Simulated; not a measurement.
Theory: DFT PBE, scalar-relativistic, plane waves, PAW. Settings: cutoff 420 eV, Γ-centred meshes spaced at most about 0.3 Å⁻¹, and about 0.25 Å⁻¹ or finer for metals (2π included), Gaussian smearing. Cells run with spin keep no moment; the others have no spin polarisation.

These are static total energies at zero pressure.

Question: Order these relaxed structures of Ti₄As₂Se by energy, lowest first, with the energy over the lowest of them.
A.

```
Ti As Se
1.0
     3.40465    0.00000    0.00000
    -1.70233    2.94851    0.00000
     0.00000    0.00000   12.39226
Ti As Se
4 2 1
Direct
  0.33333 0.66667 0.14136
  0.66667 0.33333 0.85864
  0.66667 0.33333 0.58725
  0.33333 0.66667 0.41275
  0.00000 0.00000 0.27613
  0.00000 0.00000 0.72388
  0.00000 0.00000 0.00000
```

B.

```
Ti As Se
1.0
     1.79363    1.03556   11.37224
    -1.79363    1.03556   11.37224
     0.00000   -2.07111   11.37224
Ti As Se
4 2 1
Direct
  0.71598 0.71598 0.71598
  0.28402 0.28402 0.28402
  0.13404 0.13404 0.13404
  0.86596 0.86596 0.86596
  0.42601 0.42601 0.42601
  0.57399 0.57399 0.57399
  0.00000 0.00000 0.00000
```

C.

```
Ti As Se
1.0
    -3.85183    3.85183    3.85358
     3.85183   -3.85183    3.85358
     3.85183    3.85183   -3.85358
Ti As Se
8 4 2
Direct
  0.61945 0.87096 0.59226
  0.47130 0.37904 0.24849
  0.97281 0.38055 0.25151
  0.77719 0.52870 0.90774
  0.13056 0.22281 0.75152
  0.12904 0.72130 0.74848
  0.27870 0.02719 0.40774
  0.62096 0.86945 0.09226
  0.50195 0.12500 0.87695
  0.37500 0.49805 0.62305
  0.87500 0.75195 0.37695
  0.24805 0.62500 0.12305
  0.75000 0.25000 0.50000
  0.00000 0.00000 0.00000
```

Answer: C (0 meV/atom), A (184 meV/atom), B (208 meV/atom). Forms: C I-42d; A P-3m1; B R-3m. Counting As or Se atoms around Ti (for each partner element, those within 1.25 times its shortest distance or 1.15 times the sum of covalent radii, where it is the nearest in units of that sum or under 1.3; a slash parts the counts of unlike sites): C has Ti 6; A has Ti 3/6; B has Ti 3/6. All come from invented guesses.

For metals, differences of a few meV/atom aren't resolved. Cells relaxed within their symmetry can be saddle points. Some candidate types were left out of the draw beforehand, so a known form may be missing.
